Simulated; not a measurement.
Two states of VF$_{2}$

```
CELL_PARAMETERS angstrom
4.93510 0.00000 0.00000
0.00000 4.93510 0.00000
0.00000 0.00000 3.24410
ATOMIC_POSITIONS crystal
V 0.00000 0.00000 0.00000
V 0.50000 0.50000 0.50000
F 0.30400 0.30400 0.00000
F 0.69600 0.69600 0.00000
F 0.80400 0.19600 0.50000
F 0.19600 0.80400 0.50000
```

Single point with PBE, with U_eff = 3.54 eV on V d (all-electron-ortho-atomic projectors). Cutoff 420 eV, PAW datasets, 5×5×7 Γ-centred k mesh, gaussian filling (width 0.0365 eV).

State A: V1 up, V2 down (collinear spin). State B: V1 up, V2 up (collinear spin).

**Question.** Compare the two self-consistent states.

**Answer.** They are level within 1 meV an atom.

```json
{"state": "A", "free energy (meV/atom)": "0.0", "largest moment in a small sphere (μB)": "2.30", "net moment (μB/cell)": "0.00", "gap on mesh (eV)": "3.17", "pressure (GPa)": "0.9", "largest force (eV/Å)": "0.02"}
{"state": "B", "free energy (meV/atom)": "0.6", "largest moment in a small sphere (μB)": "2.31", "net moment (μB/cell)": "6.00", "gap on mesh (eV)": "2.31", "pressure (GPa)": "1.0", "largest force (eV/Å)": "0.02"}
```

Origin: a known structure type with other elements, at an estimated volume, so it need not be a known compound. Caveats: an odd or shifted mesh can miss the band edges, so this level's true gap may be smaller.

Cost: of two timed runs behind this (inputs of 6 atoms), the shorter needed 35 s of wall time and the longer 41 s, on one thread (processor not recorded). The program was a development build.
